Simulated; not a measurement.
All numbers below come from DFT PBE, scalar-relativistic, plane waves, PAW. All cells share a 420 eV cutoff and Γ-centred k meshes spaced about 0.3 Å⁻¹ or finer (0.25 for metals, 2π included). No spin polarisation.

This relaxed Sn4AsSe cell comes from a structure search over trial cells.

```yaml
crystal:
  lattice:
    - [4.25100, 0.00000, 0.00000]
    - [0.00000, 4.25100, 0.00000]
    - [0.00000, 0.00000, 9.00426]
  atoms:
    - { symbol: Sn, position: [0.50000, 0.50000, 0.34193] }
    - { symbol: Sn, position: [0.00000, 0.00000, 0.66597] }
    - { symbol: Sn, position: [0.50000, 0.50000, 0.98262] }
    - { symbol: Sn, position: [0.00000, 0.00000, 0.00971] }
    - { symbol: As, position: [0.50000, 0.50000, 0.65189] }
    - { symbol: Se, position: [0.00000, 0.00000, 0.34788] }
```

Wave vectors count in units of this cell's reciprocal vectors.

Question: Does it survive phonon and random-displacement tests?

Answer: No. The phonons on a 2×2×1 q mesh of the computed 6-atom cell go imaginary, to 56i cm⁻¹ at q = (0.00, 0.00, 0.00). (Phonon run: 8×8×4 k mesh, Gaussian smearing of 0.10 eV.) With atoms moved at random and symmetry off, it falls by 9 meV/atom into Pm (No. 6). Conventional cell: a = 4.525 Å, b = 4.188 Å, c = 8.904 Å, β = 90.1°. Sn on its first site has 1 As at 2.78 Å, 2 Se at 2.83 Å, 1 Sn at 3.24 Å and 2 Se at 3.36 Å; Sn on its second site has 2 As at 2.76 Å, 1 Se at 2.85 Å, 1 Sn at 3.08 Å and 2 As at 3.44 Å; around As lie 4 Sn at 2.76–2.92 Å and 2 Sn at 3.44 Å; Se is surrounded by 3 Sn at 2.83–2.85 Å, 1 Sn at 3.07 Å and 2 Sn at 3.36 Å; 2 more sites not described.

```cif
data_structure
_symmetry_space_group_name_H-M 'P 1'
_symmetry_Int_Tables_number 1
_cell_length_a 4.5248
_cell_length_b 4.1882
_cell_length_c 8.9040
_cell_angle_alpha 90.000
_cell_angle_beta 90.100
_cell_angle_gamma 90.000
_cell_volume 168.74
loop_
_atom_site_label
_atom_site_type_symbol
_atom_site_fract_x
_atom_site_fract_y
_atom_site_fract_z
_atom_site_occupancy
Sn1 Sn 0.54365 0.50000 0.34461 1
Sn2 Sn 0.07970 0.00000 0.66390 1
Sn3 Sn 0.47012 0.50000 0.98278 1
Sn4 Sn 0.96451 0.00000 0.00457 1
As1 As 0.47787 0.50000 0.65520 1
Se1 Se 0.96415 0.00000 0.34894 1
```

An odd number of electrons in the primitive cell allows no gap without spin; a larger cell or a magnetic state could open one. Phonons of metals hang on the k mesh and the smearing.

Wall times, where recorded: PBE cell relaxation (2 runs, 6 atoms), 2.1 to 3.5 min each on 1 to 4 threads; PBE phonon run, 15 min on 3 threads. They ran on Arm Neoverse V2. Launch command of the longest: `dft run input.yaml --threads 3 --pin off --max-ram 7680MiB --backend cpu --events-out ev --progress --plain --runs-dir out`. This isn't a like-for-like benchmark. The hosts were shared, so the times are rough. The program was a development build.
